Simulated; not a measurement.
Crystal: PtRh.

```xyz
2
Lattice="0.0000 2.4349 2.4349 2.4349 0.0000 2.4349 2.4349 2.4349 0.0000" Properties=species:S:1:pos:R:3 pbc="T T T"
Rh    2.4349    2.4349    2.4349
Pt    0.0000    0.0000    0.0000
```

The cell was built by a generator and needn't be a form met in nature.

- Program: an electronic-structure code
- Task: relaxation of cell and atoms
- Functional: LDA
- Potentials or basis: built-in PAW
- Cutoff: 420 eV (not typed: the program's choice for these potentials)
- k mesh: 9 × 9 × 9
- Occupations: fermi-dirac, width 0.05 eV
- Spin: no spin polarisation

At the start: volume 14.44 Å³/atom.

**Question.** How do energy, volume and symmetry change on relaxing?

**Answer.** It ends after 5 steps and the volume is 16.16 Å³/atom (+12.0 %); space group Fm-3m (No. 225, to 0.05 Å).

The path:
```tsv
step	energy change (eV)	largest force (eV/Å)	volume (Å³)
1	0.0000	0.0000	28.87
2	-0.3135	0.0000	33.30
3	-0.3332	0.0000	32.52
4	-0.3341	0.0000	32.33
5	-0.3359	0.0000	32.33
```

Final structure:
```
CELL_PARAMETERS angstrom
0.00000 2.52842 2.52842
2.52842 0.00000 2.52842
2.52842 2.52842 0.00000
ATOMIC_POSITIONS crystal
Rh 0.50000 0.50000 0.50000
Pt 0.00000 0.00000 0.00000
```

Caveat: the plane-wave basis is chosen anew once the cell has moved, so the energies of steps on either side of that aren't comparable; the PAW data sets come from PBE, with cores solved anew for the run's functional, which leaves a small shift of forces and pressure.

Timing: the LDA cell relaxation behind this (2 atoms in its input) took 4 s (wall time) on 2 threads of Arm Neoverse V1, with a peak memory of 0.31 GiB. Command: `dft run input.yaml --threads 2 --pin off --max-ram 5632MiB --backend cpu --events-out ev --progress --plain --runs-dir out`. The host was shared with other jobs. The program was a development build.
